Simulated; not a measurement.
All numbers below come from an electronic-structure code, DFT PBE, scalar-relativistic, plane waves, PAW. Cutoff 420 eV, Γ-centred meshes of about 0.25 Å⁻¹ or finer for metals and 0.3 Å⁻¹ for insulators (2π included), Gaussian smearing. No spin polarisation.

These are static total energies at zero pressure.

Two forms of Hf7S were relaxed alike.

A.

```xyz
8
Lattice="3.2666 0.0000 0.0000 -1.6333 2.8290 0.0000 0.0000 0.0000 18.6065" Properties=species:S:1:pos:R:3 pbc="T T T"
Hf    0.0000    1.8860    1.8121
Hf    0.0000    1.8860   16.7944
Hf    1.6333    0.9430   14.3283
Hf    0.0000    1.8860    6.8091
Hf    1.6333    0.9430    9.3033
Hf    1.6333    0.9430    4.2782
Hf    0.0000    1.8860   11.7974
S     0.0000    0.0000    0.0000
```

B.

```xyz
8
Lattice="5.5471 0.0000 0.0000 0.0000 5.5471 0.0000 0.0000 0.0000 5.5471" Properties=species:S:1:pos:R:3 pbc="T T T"
Hf    4.1841    2.7736    0.0000
Hf    1.3630    2.7736    0.0000
Hf    0.0000    4.1841    2.7736
Hf    0.0000    1.3630    2.7736
Hf    2.7736    0.0000    4.1841
Hf    2.7736    0.0000    1.3630
Hf    0.0000    0.0000    0.0000
S     2.7736    2.7736    2.7736
```

Task: Which would you expect to be lower, and how large is the difference?

Result: A is lower, by 0.33 eV/atom. A has space group P-6m2 (No. 187), 21.5 Å³/atom and no gap on its mesh; B has space group Pm-3 (No. 200), 21.3 Å³/atom and no gap. Counting Hf atoms around S (those within 1.25 times the shortest such distance or 1.15 times the sum of covalent radii, 1.27 where that leaves under three), A has S 6 and B has S 12. In A, Hf on a site of symmetry 3m has 3 S at 2.62 Å, 9 Hf at 3.10–3.27 Å and 1 Hf at 3.62 Å; around Hf on a second site of symmetry 3m lie 12 Hf at 3.10–3.27 Å; S is surrounded by 6 Hf at 2.62 Å and 6 S at 3.27 Å; 2 more sites not described. In B, Hf on a site of symmetry mm2 is surrounded by 2 Hf at 2.73–2.82 Å, 2 Hf at 3.09 Å, 2 S at 3.11 Å and 8 Hf at 3.40 Å; Hf on a site of symmetry m-3 is surrounded by 12 Hf at 3.09 Å; S has 12 Hf at 3.11 Å. Both come from trial cells of a structure search.

These runs have no spin–orbit coupling, which can matter for Hf. With atoms moved at random, A came back. B had no clear such test and can be a saddle point.

Wall times, where recorded: PBE cell relaxation (2 runs, 8 atoms), 78 s to 3.4 min each on one thread; PBE phonon run, 12 min on 3 threads. They ran on Intel Xeon 6975P-C (Granite Rapids). Launch command of the longest: `dft run input.yaml --threads 3 --pin off --max-ram 7680MiB --backend cpu --events-out ev --progress --plain --runs-dir out`. This isn't a like-for-like benchmark. The hosts were shared, and the program was a development build.
